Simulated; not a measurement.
Below is a relaxed structure of CdAgF₃. The cell was found from a structure generator's guess, not taken from experiment.

These are results of DFT PBE, scalar-relativistic, plane waves, PAW, not measurements. Cutoff 420 eV, Γ-centred mesh, Gaussian smearing, no spin polarisation.

```yaml
crystal:
  lattice:
    - [4.41835, 0.00000, 0.00000]
    - [-0.13483, 4.47045, 0.00000]
    - [-0.23261, -0.33855, 4.46439]
  atoms:
    - { symbol: Cd, position: [0.99665, 0.99469, 0.99606] }
    - { symbol: Ag, position: [0.67412, 0.45116, 0.44366] }
    - { symbol: F, position: [0.48930, 0.07297, 0.07700] }
    - { symbol: F, position: [0.93974, 0.49323, 0.93448] }
    - { symbol: F, position: [0.95462, 0.93352, 0.49436] }
```

Formation energies are uncorrected and refer to the elements' standard structures at the same level (F₂ as a molecule).

(1) What space group does it have?

(2) What is its formation energy per atom?

(3) Is it a metal?

Results:

(1) P1 (No. 1). Conventional cell: a = 4.418 Å, b = 4.472 Å, c = 4.483 Å, α = 94.2°, β = 93.0°, γ = 91.7°. Around Cd lie 6 F at 2.20–2.32 Å and 1 Ag at 3.18 Å; Ag is surrounded by 3 F at 2.37–2.45 Å, 2 F at 2.64–2.68 Å and 1 Cd at 3.18 Å; around F on its first site lie 2 Cd at 2.20–2.32 Å and 1 Ag at 2.37 Å; F on its second site is surrounded by 2 Cd at 2.24–2.29 Å, 1 Ag at 2.43 Å and 1 Ag at 2.64 Å; 1 more site not described.

(2) −1.609 eV/atom. Whether it is stable depends on the other phases of the system, which aren't compared here.

(3) No, the gap on the 6×6×6 mesh is 1.32 eV.

The last run used a 6×6×6 mesh for its 5-atom cell and Gaussian smearing of 0.02 eV. Kohn–Sham gaps at this level usually fall short of measured ones. This cell was reached by moving the atoms of another relaxed cell at random and relaxing again, last within the group found; it had no such test of its own.

Wall times with 5 atoms in the input, where recorded: PBE single point, 16 s; PBE cell relaxation, 2.9 min. They ran on one thread of Arm Neoverse N1. Launch command: `dft run input.yaml --threads 1 --pin off --max-ram 2560MiB --backend cpu --events-out ev --progress --plain --runs-dir out`. The times give a sense of scale, and aren't a controlled comparison. The hosts were shared with other jobs. The program was a development build.
